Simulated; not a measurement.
**SnTe: the cell at several levels of theory**

An exercise on one series of results from a longer session: the logs are not shown, and one member is left open.

The runs shown are made with an electronic-structure code. PAW datasets, plane waves, zero pressure. No spin polarisation and no zero-point or thermal motion; the cell was built from a prototype and may be hypothetical.

## Starting point

The sheet's in-plane cell has a = 4.494 Å, b = 4.494 Å (γ = 120.0°), and its outermost atoms lie 0.40 Å apart along the normal. Around Sn lie 3 Te at 2.63 Å; around Te lie 3 Sn at 2.63 Å.

The structure in full:

```xyz
2
Lattice="4.4937 0.0000 0.0000 -2.2468 3.8917 0.0000 0.0000 0.0000 16.0000" Properties=species:S:1:pos:R:3 pbc="T T F"
Sn    0.0000    2.5944    8.0000
Te    2.2468    1.2972    8.4000
```
The sheet repeats along a and b alone.

Set-up of the first run:

input.yaml

```yaml
crystal:
  lattice:
    - [4.4936978442, 0.0, 0.0]
    - [-2.2468489221, 3.89165649, 0.0]
    - [0.0, 0.0, 16.0]
  atoms:
    - { symbol: Sn, position: [0.3333333333, 0.6666666667, 0.5] }
    - { symbol: Te, position: [0.6666666667, 0.3333333333, 0.525] }
  periodic: [true, true, false]
kpoints:
  mp_grid: { grid: [6, 6, 1] }
hamiltonian:
  xc: pbe
scf:
  occupations: { method: fermi_dirac, width: 0.02 }
relax:
  f_tol: 0.005
  cell: {}
```

Among the steps run: Relaxing with PBE; Relaxation with r2SCAN; Relaxation with PBEsol; Relaxing with LDA; Relaxation with HSE06.

One table of the session follows, with a row left open; its other results are not shown here.

```
 level  a (Å)  area (Å²/atom)
   PBE  4.195           7.619
r2SCAN  4.155           7.476
PBEsol  4.087           7.233
   LDA  4.040           7.066
 HSE06      ?               ?
```

Estimate the missing values for HSE06.

**Answer.** a (Å): 4.150; area (Å²/atom): 7.457. In the column «a (Å)» it lies between PBEsol (4.087) and r2SCAN (4.155).

What this shows: From the start to the first minimum the area moved by -12.9 %. The area runs from LDA (least) to PBE (most), a spread of 7.8 %, or 3.8 % in length if all axes shared it alike.

To keep in mind: Warnings in the runs' records: band table not solved further, slab cell height set.

Wall time of the runs with 2 atoms in the input: r2SCAN relaxation, 10 s; PBE relaxation, 10 s; LDA relaxation, 16 s; PBEsol relaxation, 25 s; HSE06 relaxation, 2.1 min. They ran on one NVIDIA H100 GPU, with 2 threads of AMD EPYC 7R13 (Zen 3). This isn't a like-for-like benchmark. The hosts were shared, and the program was a development build.
